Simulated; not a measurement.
ZnSnP2 as one 8-atom ordering (R3m) on the zincblende lattice, relaxed with r2SCAN. The symmetry is R3m (No. 160, trigonal); conventional cell a = 4.031 Å, c = 39.327 Å, 23.06 Å³ an atom. Zn is surrounded by 4 P at 2.35–2.58 Å; Zn is surrounded by 4 P at 2.38–2.40 Å; Sn is surrounded by 4 P at 2.43–2.60 Å; Sn is surrounded by 4 P at 2.56–2.62 Å; P is surrounded by 4 Zn at 2.35–2.38 Å; P is surrounded by 3 Zn at 2.40 Å and 1 Sn at 2.43 Å; P is surrounded by 4 Sn at 2.60–2.62 Å; P is surrounded by 3 Sn at 2.56 Å and 1 Zn at 2.58 Å.

```
CELL_PARAMETERS angstrom
2.01561 1.16371 13.10913
-2.01561 1.16371 13.10913
0.00000 -2.32742 13.10913
ATOMIC_POSITIONS crystal
Zn 0.98802 0.98802 0.98802
Zn 0.25288 0.25288 0.25288
Sn 0.50970 0.50970 0.50970
Sn 0.74724 0.74724 0.74724
P 0.31333 0.31333 0.31333
P 0.57137 0.57137 0.57137
P 0.81375 0.81375 0.81375
P 0.05372 0.05372 0.05372
```

The questions ask for values computed with an electronic-structure code on this geometry. No magnetic order. The prototype was imposed, so other structures may be more stable.

Task: What gap does r2SCAN give, and where are the band edges?

Result: With r2SCAN the bands overlap by 0.61 eV (counted from 1, band 36 peaks at Γ–T (0.75 of the way from Γ) and band 37 bottoms out at F): no gap.

Task: What does PBE give for the gap (8×8×8 mesh)?

Result: With PBE the bands overlap by 0.66 eV (counted from 1, band 36 peaks at Γ–T (0.80 of the way from Γ) and band 37 bottoms out at F): no gap.

Task: Estimate the gap with PBE+SOC on 8×8×8.

Result: PBE+SOC gives no gap: the lowest nominally empty band dips 0.62 eV below the top of the last filled one (its bottom at F, the top at Γ–T (0.80 of the way from Γ)), so the cell is a metal or semimetal at this level. Spin-orbit coupling itself accounts for +0.04 eV.

Only the levels marked +SOC include spin-orbit coupling.

Time and hardware: 5 timed runs behind this (inputs of 8 atoms) took 27 s to 7.7 min of wall time each (median 65 s), on 2 threads of AMD EPYC 7R13 (Zen 3), plus one NVIDIA H100 GPU for one of the runs. For example: PBE band structure, 42 s on 2 threads; r2SCAN single point, 65 s on 2 threads; r2SCAN relaxation, 3.3 min on 2 threads; PBE relaxation, 7.7 min on 2 threads. Each time covers all that its run computed. The hosts were shared, and the program was a development build.
